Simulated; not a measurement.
# TiO: pressure against volume

How stiff is TiO, and at what volume does the pressure vanish? The cell is scaled evenly, atoms carried along, and solved with LAPW, PAW and all-electron datasets made for the crystal.

Computed with an electronic-structure code (DFT PBE, scalar-relativistic, unless a step's input says otherwise).

1 further run of the same task is left out (set aside as unsound or not needed).

### 1 Starting point

It takes space group Fm-3m (No. 225, cubic). Conventional cell: a = 4.281 Å, b = 4.281 Å, c = 4.281 Å, α = 90.00°, β = 90.00°, γ = 90.00°. Ti (site symmetry m-3m) has 6 O at 2.14 Å as nearest neighbours. O (site symmetry m-3m) is surrounded by 6 Ti at 2.14 Å.

As a file:

```
CELL_PARAMETERS angstrom
0.00000 2.14056 2.14056
2.14056 0.00000 2.14056
2.14056 2.14056 0.00000
ATOMIC_POSITIONS crystal
Ti 0.00000 0.00000 0.00000
O 0.50000 0.50000 0.50000
```

The structure (rocksalt type) was typed from a prototype and relaxed by PAW; whether it is the ground state wasn't tested.

Atoms are numbered in the order of the input: Ti1, O2.

### 2 Volume × 0.9405, LAPW

File input.yaml:

```yaml
crystal:
  lattice:
    - [0.0, 2.0972387141, 2.0972387141]
    - [2.0972387141, 0.0, 2.0972387141]
    - [2.0972387141, 2.0972387141, 0.0]
  atoms:
    - { symbol: Ti, position: [0.0, 0.0, 0.0] }
    - { symbol: O, position: [0.5, 0.5, 0.5] }
kpoints:
  mp_grid: { grid: [14, 14, 14] }
scf:
  occupations: { method: fermi_dirac, width: 0.05 }
hamiltonian:
  xc: pbe
  pseudopotentials: { kind: all_electron, lapw: { basis_error: 0.0005 } }
output:
  forces: true
  stress: true
  eigenvalues: true
```

The log of the run, shortened:

```text
LAPW: plane waves up to 10.102 Å⁻¹, error target 5.0e-4 eV per atom; small_component_spin mean_spin; O in spheres of 0.968 Å, 8 of its electrons in bands, Dirac shells []; Ti in spheres of 1.129 Å, 20 of its electrons in bands, Dirac shells []
[...]
Pseudopotentials: kind: all_electron
Pseudopotential: Ti, LAPW, valence charge 20, Koelling and Harmon's equation, gaussian nucleus
Pseudopotential: O, LAPW, valence charge 8, Koelling and Harmon's equation, gaussian nucleus
Functional definition: PBE
[...]
Crystal: 2 atoms, lattice volume = 18.449 Å³
Basis set: ecut = 388.78276088061483 eV, 331 PW (Γ), exchange–correlation at level 2
Bands: 18, of which v1, the nominal top of the filled ones, is band 14 counted from 1 (13 counted from 0)
Symmetry: 48 space group operations
Space group: Fm-3m (ITA 225), of the structure as read, at distance tolerance 2.6e-5 Å
k-points: 104 of 2744
[...]
SCF iter   1: F=—  HF=-25284.846120 eV  |F-HF|=—  |Δ(HF+E_count)|=         —  Δρ=9.94e-2  dr2=1.92e0  ethr=6.87e-3  ⟨swp⟩=2.0  Hψ=11983  notcnv=0
[...]
the basis was enlarged: its passes take 679.0 KiB over the memory plan, 1 of 1 planned eigensolver slots
[...]
SCF iter   8: F=-25283.750477 eV  HF=-25283.750477 eV  |F-HF|=1.64e-8  |Δ(HF+E_count)|=   9.36e-7  Δρ=7.52e-6  dr2=1.08e-8  ethr=8.01e-9  ⟨swp⟩=2.0  Hψ=6183  notcnv=0
[...]
SCF converged after 8 iterations
Free energy (F): -25283.750477 eV
[...]
E sigma→0 (E₀):  -25283.746015 eV
Entropy (-TS):   -0.008925 eV (-4.462 meV/atom)
Fermi energy:    19.124627 eV
[...]
--- Forces (eV/Å), atoms counted from 1 ---
  atom   1  Ti     0.00000000     0.00000000    -0.00000000
  atom   2  O      0.00000000    -0.00000000     0.00000000
[...]
--- Stress (GPa, compression-positive) ---
       15.602019       0.000000       0.000000
        0.000000      15.602019      -0.000000
        0.000000      -0.000000      15.602019
  P = ⅓ Tr σ = 15.6020 GPa (156.020 kbar)
--- Band table (eV; the first three rows and the last of 104) ---
  k-point 0: bands = ["-512.8492", "-490.0009", "-420.1360", "-420.1360", "-420.1360", "-38.9103", "-14.9151", "-14.9151", "-14.9151", "-3.6303", "13.2413", "13.2413", "13.2413", "17.9988", "17.9988", "17.9988", "19.4097", "19.4097", "20.3458", "31.5170", "38.8260", "38.8260"]
[...]
```

It took 24 s on 1 thread, shared host.

Result: pressure 15.60 GPa; no gap.

### 3 Volume × 0.9405, PAW

Edit input.yaml of step 2 so:

```diff
@@ -14,3 +14,3 @@
   xc: pbe
-  pseudopotentials: { kind: all_electron, lapw: { basis_error: 0.0005 } }
+  pseudopotentials: { kind: paw }
 output:
@@ -19 +19,2 @@
   eigenvalues: true
+  efg: { contact_densities: true }
```

The log of the run, shortened:

```text
[...]
Pseudopotentials: kind: paw
Pseudopotential: Ti, paw, valence charge 12, recommended cutoff 420 eV (normal)
Pseudopotential: O, paw, valence charge 6, recommended cutoff 420 eV (normal)
[... 1 set-up line as earlier in the session ...]
[...]
Crystal: 2 atoms, lattice volume = 18.449 Å³
Basis set: ecut = 420 eV, 339 PW (Γ), exchange–correlation on 40×40×40 points (8 copies of the dense FFT grid, shifted against one another)
Bands: 13, of which v1, the nominal top of the filled ones, is band 9 counted from 1 (8 counted from 0)
[... 2 set-up lines as earlier in the session ...]
k-points: 104 of 2744
[...]
SCF iter   1: F=—  HF=-3069.137509 eV  |F-HF|=—  |Δ(HF+E_count)|=         —  Δρ=4.71e-3  dr2=4.21e-3  ethr=1.77e-3  ⟨swp⟩=4.8  Hψ=14202  notcnv=0
[...]
  atom   1  Ti    -0.00000000     0.00000000     0.00000000
  atom   2  O      0.00000000    -0.00000000    -0.00000000
[...]
--- Stress (GPa, compression-positive) ---
       15.590825       0.000000      -0.000000
       -0.000000      15.590825       0.000000
       -0.000000      -0.000000      15.590825
  P = ⅓ Tr σ = 15.5908 GPa (155.908 kbar)
--- PAW observables at the nuclei: V_zz in 10²¹ V/m², potentials from the cell's mean, atoms counted from 1 ---
  atom   1  Ti V_zz =    -0.000000   η = 0.0000   by run symmetry: forbidden
            electrostatic potential = -2535.392193 V   contact ρ = 56778.014177 e/Å³
  atom   2  O  V_zz =    +0.000000   η = 0.0000   by run symmetry: forbidden
            electrostatic potential = -629.621898 V   contact ρ = 2155.524465 e/Å³
--- Band table (eV; the first three rows and the last of 104) ---
  k-point 0: bands = ["-39.3336", "-15.3376", "-15.3376", "-15.3376", "-4.0623", "12.8144", "12.8144", "12.8144", "17.5752", "17.5752", "17.5752", "18.9880", "18.9880", "19.9130", "31.0672", "38.4039", "38.4039"]
[...]
```

Run time: 3.7 s. Hardware: 1 thread, shared host.

Read from it: pressure 15.59 GPa; no gap.

### 4 Volume × 0.9405, crystal datasets

Edit input.yaml of step 3 so:

```diff
@@ -14,3 +14,3 @@
   xc: pbe
-  pseudopotentials: { kind: paw }
+  pseudopotentials: { kind: all_electron, datasets: crystal }
 output:
```

The log of the run, shortened:

```text
[...]
band count auto-derived: 15 (N_el = 18.0; filled up to band 9; 13 by the electrons, moments and atoms)
[...]
[... 1 set-up line as earlier in the session ...]
Pseudopotential: Ti, paw, valence charge 12, recommended cutoff 440 eV (normal), Koelling and Harmon's equation, gaussian nucleus
Pseudopotential: O, paw, valence charge 6, recommended cutoff 440 eV (normal), Koelling and Harmon's equation, gaussian nucleus
[... 1 set-up line as earlier in the session ...]
[...]
Crystal: 2 atoms, lattice volume = 18.449 Å³
Basis set: ecut = 440 eV, 387 PW (Γ), exchange–correlation on 48×48×48 points (8 copies of the dense FFT grid, shifted against one another)
Bands: 15, of which v1, the nominal top of the filled ones, is band 9 counted from 1 (8 counted from 0)
[... 2 set-up lines as earlier in the session ...]
k-points: 104 of 2744
[...]
--- Forces (eV/Å), atoms counted from 1 ---
  atom   1  Ti    -0.00000000    -0.00000000    -0.00000000
  atom   2  O      0.00000000    -0.00000000     0.00000000
[...]
--- Stress (GPa, compression-positive) ---
       15.604334       0.000000      -0.000000
        0.000000      15.604334      -0.000000
        0.000000      -0.000000      15.604334
  P = ⅓ Tr σ = 15.6043 GPa (156.043 kbar)
--- PAW observables at the nuclei: V_zz in 10²¹ V/m², potentials from the cell's mean, atoms counted from 1 ---
  atom   1  Ti V_zz =    -0.000000   η = 0.0000   by run symmetry: forbidden
            electrostatic potential = -2535.305475 V   contact ρ = 56825.430586 e/Å³
  atom   2  O  V_zz =    -0.000000   η = 0.0000   by run symmetry: forbidden
            electrostatic potential = -629.660820 V   contact ρ = 2156.054408 e/Å³
--- Band table (eV; the first three rows and the last of 104) ---
  k-point 0: bands = ["-38.9102", "-14.9151", "-14.9151", "-14.9151", "-3.6302", "13.2414", "13.2414", "13.2414", "17.9988", "17.9988", "17.9988", "19.4097", "19.4097", "20.3459"]
[...]
```

Wall time 11 s (1 thread, shared host).

This run gives: pressure 15.60 GPa; no gap.

### 5 Volume × 0.98, LAPW

File input.yaml:

```yaml
crystal:
  lattice:
    - [0.0, 2.126197605, 2.126197605]
    - [2.126197605, 0.0, 2.126197605]
    - [2.126197605, 2.126197605, 0.0]
  atoms:
    - { symbol: Ti, position: [0.0, 0.0, 0.0] }
    - { symbol: O, position: [0.5, 0.5, 0.5] }
kpoints:
  mp_grid: { grid: [14, 14, 14] }
scf:
  occupations: { method: fermi_dirac, width: 0.05 }
hamiltonian:
  xc: pbe
  pseudopotentials: { kind: all_electron, lapw: { basis_error: 0.0005 } }
output:
  forces: true
  stress: true
  eigenvalues: true
```

The log of the run, shortened:

```text
LAPW: plane waves up to 9.967 Å⁻¹, error target 5.0e-4 eV per atom; small_component_spin mean_spin; O in spheres of 0.981 Å, 8 of its electrons in bands, Dirac shells []; Ti in spheres of 1.145 Å, 20 of its electrons in bands, Dirac shells []
[...]
[... 4 set-up lines as earlier in the session ...]
[...]
Crystal: 2 atoms, lattice volume = 19.224 Å³
Basis set: ecut = 378.52016087957657 eV, 331 PW (Γ), exchange–correlation at level 2
Bands: 18, of which v1, the nominal top of the filled ones, is band 14 counted from 1 (13 counted from 0)
[... 1 set-up line as earlier in the session ...]
Space group: Fm-3m (ITA 225), of the structure as read, at distance tolerance 2.7e-5 Å
k-points: 104 of 2744
[...]
the basis was enlarged: its passes take 684.0 KiB over the memory plan, 1 of 1 planned eigensolver slots
[...]
SCF iter   8: F=-25283.798562 eV  HF=-25283.798562 eV  |F-HF|=7.60e-9  |Δ(HF+E_count)|=   7.36e-7  Δρ=5.30e-6  dr2=5.50e-9  ethr=6.47e-9  ⟨swp⟩=2.0  Hψ=6186  notcnv=0
[...]
SCF converged after 8 iterations
Free energy (F): -25283.798562 eV
[...]
E sigma→0 (E₀):  -25283.793798 eV
Entropy (-TS):   -0.009528 eV (-4.764 meV/atom)
Fermi energy:    18.275022 eV
[...]
--- Forces (eV/Å), atoms counted from 1 ---
  atom   1  Ti     0.00000000    -0.00000000     0.00000000
  atom   2  O      0.00000000    -0.00000000     0.00000000
[...]
--- Stress (GPa, compression-positive) ---
        4.673200       0.000000      -0.000000
        0.000000       4.673200       0.000000
       -0.000000       0.000000       4.673200
  P = ⅓ Tr σ = 4.6732 GPa (46.732 kbar)
--- Band table (eV; the first three rows and the last of 104) ---
[... band rows left out ...]
[...]
```

It took 22 s on 1 thread, shared host.

In short: pressure 4.67 GPa; no gap.

### 6 Volume × 0.98, PAW

Edit input.yaml of step 5 so:

```diff
@@ -14,3 +14,3 @@
   xc: pbe
-  pseudopotentials: { kind: all_electron, lapw: { basis_error: 0.0005 } }
+  pseudopotentials: { kind: paw }
 output:
@@ -19 +19,2 @@
   eigenvalues: true
+  efg: { contact_densities: true }
```

The log of the run, shortened:

```text
[...]
[... 4 set-up lines as earlier in the session ...]
[...]
Crystal: 2 atoms, lattice volume = 19.224 Å³
Basis set: ecut = 420 eV, 339 PW (Γ), exchange–correlation on 48×48×48 points (8 copies of the dense FFT grid, shifted against one another)
Bands: 13, of which v1, the nominal top of the filled ones, is band 9 counted from 1 (8 counted from 0)
[... 2 set-up lines as earlier in the session ...]
k-points: 104 of 2744
[...]
SCF iter   1: F=—  HF=-3069.185616 eV  |F-HF|=—  |Δ(HF+E_count)|=         —  Δρ=4.53e-3  dr2=4.08e-3  ethr=1.77e-3  ⟨swp⟩=4.8  Hψ=14050  notcnv=0
[...]
  atom   1  Ti    -0.00000000     0.00000000     0.00000000
  atom   2  O      0.00000000    -0.00000000    -0.00000000
[...]
--- Stress (GPa, compression-positive) ---
        4.679519       0.000000       0.000000
       -0.000000       4.679519       0.000000
       -0.000000      -0.000000       4.679519
  P = ⅓ Tr σ = 4.6795 GPa (46.795 kbar)
--- PAW observables at the nuclei: V_zz in 10²¹ V/m², potentials from the cell's mean, atoms counted from 1 ---
  atom   1  Ti V_zz =    -0.000000   η = 0.0000   by run symmetry: forbidden
            electrostatic potential = -2534.412579 V   contact ρ = 56777.596657 e/Å³
  atom   2  O  V_zz =    -0.000000   η = 0.0000   by run symmetry: forbidden
            electrostatic potential = -628.845699 V   contact ρ = 2155.683406 e/Å³
--- Band table (eV; the first three rows and the last of 104) ---
  k-point 0: bands = ["-40.1779", "-16.2146", "-16.2146", "-16.2146", "-4.6034", "12.1344", "12.1344", "12.1344", "16.8148", "16.8148", "16.8148", "18.1543", "18.1543", "18.7613", "30.1239", "37.0429", "37.0429"]
[...]
```

It took 4.5 s on 1 thread, shared host.

This run gives: pressure 4.68 GPa; no gap.

(Continued in part 2 of 2.)
